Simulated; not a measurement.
Structure relaxation of SrNb

Method: DFT PBE, scalar-relativistic, plane waves, PAW. Cutoff 420 eV, Γ-centred k mesh, Gaussian smearing, no spin polarisation in the final step.

The start puts SrNb on the tenorite structure type (C2/c, No. 15), with Sr in place of Cu, Nb in place of O, at a guessed volume.

```xyz
4
Lattice="3.1283 -2.2860 0.0000 3.1283 2.2860 0.0000 -1.1355 0.0000 6.7564" Properties=species:S:1:pos:R:3 pbc="T T T"
Sr    1.5641    1.1430    0.0000
Sr    0.9964   -1.1430    3.3782
Nb    2.8444   -0.3731    1.6891
Nb    2.2767    0.3731    5.0673
```

Cell and atoms relax at zero pressure; the relaxation can't lower the symmetry of the start. After a coarse first stage the cell is made exact in the group found at 0.06 Å.

Formation energies are uncorrected and refer to the elements' standard structures at the same level.

(1) What does it relax into?

(2) What are its volume, energy, density and gap?

Answers

(1) It ends in P4/mmm (No. 123). Conventional cell: a = 3.041 Å, c = 5.607 Å. Sr has 4 Sr at 3.04 Å and 8 Nb at 3.53 Å; Nb is coordinated by 4 Nb at 3.04 Å and 8 Sr at 3.53 Å.

```
Sr Nb
1.0
     3.04146    0.00000    0.00000
     0.00000    3.04146    0.00000
     0.00000    0.00000    5.60746
Sr Nb
1 1
Cartesian
  1.5207 1.5207 0.0000
  0.0000 0.0000 2.8037
```

(2) The volume per atom is 25.94 Å³. The density is 5.78 g/cm³ and the energy over the elements is 1.07 eV/atom. The gap on the 18×18×10 mesh is 0 eV (a metal).

The final run used a 18×18×10 mesh on its 2-atom cell and 0.10 eV smearing. For metals, differences of a few meV/atom aren't resolved. Symmetry constrained the relaxation, so the result can be a saddle point.

Cost: 3 runs of about 6.3 core-minutes in all, on Arm Neoverse V2 (shared hosts).